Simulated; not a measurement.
Single sheet of HfF2 (a trial structure of the 1T type):

```yaml
crystal:
  lattice:
    - [2.93846, 0.00000, 0.00000]
    - [-1.46923, 2.54478, 0.00000]
    - [0.00000, 0.00000, 32.00000]
  periodic: [true, true, false]
  atoms:
    - { symbol: Hf, position: [0.00000, 0.00000, 0.50000] }
    - { symbol: F, position: [0.33333, 0.66667, 0.54736] }
    - { symbol: F, position: [0.66667, 0.33333, 0.45264] }
```

These are results of DFT PBE+D3(BJ), scalar-relativistic, plane waves, PAW, not measurements. Plane waves to 420 eV, a k mesh through Γ of 18×18×1 on the computed 6-atom cell and Gaussian smearing (0.10 eV); no spin polarisation. No periodic images along c.

Two copies are stacked at this cell; shifts count in fractions of a and b, turns are about the origin, and heights relax. Binding counts from two free sheets, negative where bound; one atom of each layer keeps its place in the plane.

(1) What binding, spacing and gap does each stacking have?

Spin-orbit coupling is left out, which matters for the bands of heavy elements.

## Answers

(1)
| stacking | binding (meV/Å²) | centre to centre (Å) | between outer atoms (Å) | gap (mesh and path) |
| --- | --- | --- | --- | --- |
| Upper layer shifted by (0, 0) | -17.9 | 5.52 | 2.49 | none (metal or semimetal) |
| Upper layer shifted by (0.333, 0.667) | -18.4 | 5.48 | 2.46 | none (metal or semimetal) |
| Upper layer shifted by (0.667, 0.333) | -14.3 | 5.88 | 2.85 | none (metal or semimetal) |
| Upper layer shifted by (0.5, 0) | -15.8 | 5.72 | 2.70 | none (metal or semimetal) |
| Upper layer turned by 180 degrees and shifted by (0, 0) | -14.3 | 5.90 | 2.88 | none (metal or semimetal) |
| Upper layer turned by 180 degrees and shifted by (0.333, 0.667) | -18.2 | 5.51 | 2.48 | none (metal or semimetal) |
| Upper layer turned by 180 degrees and shifted by (0.667, 0.333) | -18.2 | 5.51 | 2.48 | none (metal or semimetal) |
| Upper layer turned by 180 degrees and shifted by (0.5, 0) | -17.4 | 5.58 | 2.55 | none (metal or semimetal) |

Wall-clock times, where recorded: PBE+D3(BJ) cell relaxation (3 atoms), 25 s; PBE+D3(BJ) relaxation (8 runs, 6 atoms), 1.9 to 5.8 min each. They ran on one thread (processor not recorded). This isn't a like-for-like benchmark. The program was a development build.
